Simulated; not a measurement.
The calculation used DFT PBE, scalar-relativistic, plane waves, PAW. All cells share a 420 eV cutoff and Γ-centred k meshes spaced at most about 0.3 Å⁻¹ (about 0.25 or finer for metals, 2π included). No spin polarisation.

Each guess is relaxed in cell and atoms at zero pressure, on a coarse mesh first where it starts far from rest and then on a converged one. The steps can't lower the symmetry of the start, but it can rise. Energies are static (0 K, no zero-point motion).

Two unrelaxed guesses for BeAlS3:

A.

```yaml
crystal:
  lattice:
    - [2.89646, -3.20878, 0.00000]
    - [2.89646, 3.20878, 0.00000]
    - [0.00000, 0.00000, 4.08023]
  atoms:
    - { symbol: Be, position: [0.50000, 0.50000, 0.50000] }
    - { symbol: Al, position: [0.00000, 0.00000, 0.00000] }
    - { symbol: S, position: [0.00000, 0.00000, 0.50000] }
    - { symbol: S, position: [0.00000, 0.50000, 0.00000] }
    - { symbol: S, position: [0.50000, 0.00000, 0.00000] }
```

B.

```yaml
crystal:
  lattice:
    - [4.13477, 0.00000, 0.00000]
    - [0.00000, 4.13477, 0.00000]
    - [0.00000, 0.00000, 5.47065]
  atoms:
    - { symbol: Be, position: [0.00000, 0.00000, 0.50000] }
    - { symbol: Al, position: [0.00000, 0.00000, 0.00000] }
    - { symbol: S, position: [0.50000, 0.00000, 0.50000] }
    - { symbol: S, position: [0.00000, 0.50000, 0.50000] }
    - { symbol: S, position: [0.50000, 0.50000, 0.00000] }
```

Question: Do they relax into the same structure? If not, which is lower?

Answer: No. A ends lower, by 40 meV/atom. A: Cmmm at 15.2 Å³/atom → Cmmm at 19.2 Å³/atom; B: P4/mmm at 18.7 Å³/atom → P4/mmm at 23.4 Å³/atom. Counting S atoms around Al and Be (those within 1.25 times the shortest such distance or 1.15 times the sum of covalent radii; the shortest distance is added where it is long for a bond), the end of A has Be 2, Al 6 and the end of B has Be 4, Al 4 from 2.8 Å. The end of A holds S–S chains (shortest 2.29 Å); in the end of B the shortest S–S distance is 2.76 Å. End of A. Conventional cell: a = 4.572 Å, b = 8.250 Å, c = 5.081 Å. Around Be lie 2 S at 2.29 Å; around Al lie 4 S at 2.36 Å and 2 S at 2.54 Å; S on a site of symmetry mmm has 2 Be at 2.29 Å and 2 Al at 2.54 Å; 1 more site not described. End of B. Conventional cell: a = 3.896 Å, c = 7.698 Å. Around Be lie 4 S at 1.95 Å; around Al lie 4 S at 2.76 Å; S on a site of symmetry mmm has 2 Be at 1.95 Å; 1 more site not described.

Ends held by symmetry can be saddle points. Neither end is the lowest form computed: that has space group P4mm (No. 99) and lies 0.40 eV/atom below the better end. Even the lowest of the cells shown lies +0.16 eV/atom against the elements. No dispersion correction is applied, so the spacing and binding between layers, chains or molecules are poorly described (P4/mmm), and this can change margins and order among such cells. In Cmmm, P4/mmm an odd number of electrons in the primitive cell allows no gap without spin; a larger cell or a magnetic state could open one. Some structure types and database cells were kept out of the candidates from the start, so a known form may be missing.
